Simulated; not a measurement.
Theory: DFT PBE, scalar-relativistic, plane waves, PAW. Settings: cutoff 420 eV, Γ-centred meshes spaced at most about 0.3 Å⁻¹, and about 0.25 Å⁻¹ or finer for metals (2π included), Gaussian smearing. No spin polarisation.

All energies are static (0 K, no zero-point motion).

Question: Order these relaxed structures of Bi₂Sb by energy, lowest first, with the energy over the lowest of them.
A.

```cif
data_structure
_symmetry_space_group_name_H-M 'Pnnm'
_symmetry_Int_Tables_number 58
_cell_length_a 6.4926
_cell_length_b 8.0595
_cell_length_c 4.1231
_cell_angle_alpha 90.000
_cell_angle_beta 90.000
_cell_angle_gamma 90.000
_cell_volume 215.75
loop_
_atom_site_label
_atom_site_type_symbol
_atom_site_symmetry_multiplicity
_atom_site_Wyckoff_symbol
_atom_site_fract_x
_atom_site_fract_y
_atom_site_fract_z
_atom_site_occupancy
Sb1 Sb 2 a 0.00000 0.00000 0.00000 1
Bi1 Bi 4 g 0.17161 0.37016 0.00000 1
```

B.

```cif
data_structure
_symmetry_space_group_name_H-M 'Fm-3m'
_symmetry_Int_Tables_number 225
_cell_length_a 7.5329
_cell_length_b 7.5329
_cell_length_c 7.5329
_cell_angle_alpha 90.000
_cell_angle_beta 90.000
_cell_angle_gamma 90.000
_cell_volume 427.45
loop_
_atom_site_label
_atom_site_type_symbol
_atom_site_symmetry_multiplicity
_atom_site_Wyckoff_symbol
_atom_site_fract_x
_atom_site_fract_y
_atom_site_fract_z
_atom_site_occupancy
Sb1 Sb 4 b 0.50000 0.00000 0.00000 1
Bi1 Bi 8 c 0.25000 0.75000 0.75000 1
```

C.

```cif
data_structure
_symmetry_space_group_name_H-M 'P-3m1'
_symmetry_Int_Tables_number 164
_cell_length_a 5.5293
_cell_length_b 5.5293
_cell_length_c 3.4221
_cell_angle_alpha 90.000
_cell_angle_beta 90.000
_cell_angle_gamma 120.000
_cell_volume 90.61
loop_
_atom_site_label
_atom_site_type_symbol
_atom_site_symmetry_multiplicity
_atom_site_Wyckoff_symbol
_atom_site_fract_x
_atom_site_fract_y
_atom_site_fract_z
_atom_site_occupancy
Sb1 Sb 1 a 0.00000 0.00000 0.00000 1
Bi1 Bi 2 d 0.33333 0.66667 0.28825 1
```

Answer: A (0 meV/atom), C (19 meV/atom), B (110 meV/atom). Forms: A Pnnm; C P-3m1; B anti-fluorite type, Fm-3m. Counting Sb atoms around Bi (those within 1.25 times the shortest such distance or 1.15 times the sum of covalent radii; a plus sign parts nearer from farther groups): A has Bi 3; C has Bi 3+3; B has Bi 4. All come from invented guesses. Even the lowest of the cells shown lies +0.15 eV/atom against the elements.

The k mesh leaves some 4 meV/atom of noise in the energy of each metallic cell. These runs have no spin–orbit coupling, which can matter for Bi and Sb. Cells relaxed within their symmetry can be saddle points. Some types were kept out of the candidates beforehand, so the set may lack a known form.
